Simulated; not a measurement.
The cell is Cs2AgInCl6, elpasolite; cell and atoms were relaxed with r2SCAN. Around Cs lie 12 Cl at 3.72 Å; around Ag lie 6 Cl at 2.72 Å; around In lie 6 Cl at 2.54 Å; around Cl lie 1 In at 2.54 Å and 1 Ag at 2.72 Å and 4 Cs at 3.72 Å.

Space group Fm-3m (No. 225). a = 10.518 Å, b = 10.518 Å, c = 10.518 Å, α = 90.00°, β = 90.00°, γ = 90.00°
```csv
atom,site,symmetry,x,y,z
Cs,8c,-43m,0.2500,0.7500,0.7500
Ag,4a,m-3m,0.0000,0.0000,0.0000
In,4b,m-3m,0.5000,0.0000,0.0000
Cl,24e,4m.m,0.7413,0.0000,0.0000
```

5 runs of the program on this cell differ in the functional (and in the settings that go with it). Levels are in eV from each run's valence top; v1 is the last filled band, c1 the first empty one.

Run A, mean stress +0.3 GPa (compression positive):
```tsv
point	v4	v3	v2	v1	c1	c2
Γ	-1.01	-1.01	0.00	0.00	3.29	7.41
X	-1.15	-1.15	-1.03	0.00	5.74	8.26
U	-1.16	-1.15	-1.13	-0.30	5.75	7.22
L	-1.19	-1.19	-0.63	-0.63	5.07	6.33
```

Run B, mean stress 0.0 GPa (compression positive):
```tsv
point	v4	v3	v2	v1	c1	c2
Γ	-1.03	-1.03	0.00	0.00	1.61	5.83
X	-1.04	-1.00	-1.00	0.00	3.93	6.25
U	-1.05	-1.03	-1.01	-0.25	3.94	5.33
L	-1.24	-1.24	-0.53	-0.53	3.30	4.52
```

Run C, mean stress +1.3 GPa (compression positive):
```tsv
point	v4	v3	v2	v1	c1	c2
Γ	-0.94	-0.94	0.00	0.00	1.05	5.23
X	-0.96	-0.96	-0.95	0.00	3.47	5.62
U	-1.04	-1.00	-0.98	-0.26	3.48	4.71
L	-1.14	-1.14	-0.53	-0.53	2.80	3.90
```

Run D, mean stress -2.8 GPa (compression positive):
```tsv
point	v4	v3	v2	v1	c1	c2
Γ	-0.88	-0.88	0.00	0.00	0.78	4.85
X	-0.95	-0.95	-0.89	0.00	3.31	5.40
U	-1.01	-0.99	-0.97	-0.27	3.32	4.47
L	-1.09	-1.09	-0.55	-0.55	2.61	3.63
```

Run E, mean stress +0.5 GPa (compression positive):
```tsv
point	v4	v3	v2	v1	c1	c2
Γ	-0.99	-0.99	0.00	0.00	2.42	6.53
X	-1.12	-1.12	-1.00	0.00	4.83	7.31
U	-1.13	-1.13	-1.11	-0.29	4.84	6.29
L	-1.17	-1.17	-0.61	-0.61	4.17	5.42
```

Task: Match the runs to LDA, PBE, r2SCAN, HSE06, DDH-PBE0.

Result: A is DDH-PBE0, B is r2SCAN, C is PBE, D is LDA, E is HSE06. In order of the gap: LDA 0.78, PBE 1.05, r2SCAN 1.61, HSE06 2.42, DDH-PBE0 3.29 eV. The stress vanishes for r2SCAN, which relaxed the cell.

All values are calculated for a non-magnetic cell, which may be hypothetical.

No spin-orbit coupling is included; it can move band edges with weight on the heavy atoms by tenths of an eV.

The stress of a hybrid is loosely converged in these runs.

Cost: 8 timed runs behind this (inputs of 10 atoms) took 4.1 s to 5.8 min of wall time each (median 24 s), on 4 threads of Intel Xeon Platinum 8488C (Sapphire Rapids). Of these: LDA single point, 4.1 s; r2SCAN single point, 8.2 s; PBE band structure, 8.4 s; PBE relaxation, 19 s; r2SCAN relaxation, 28 s; HSE06 single point, 3.8 min. Launch command: `dft run input.yaml --threads 4 --pin off --max-ram 7372MiB --backend cpu --events-out ev --progress --plain --runs-dir out`. Each time covers all that its run computed. The hosts were shared, so the times are rough. The program was a development build.
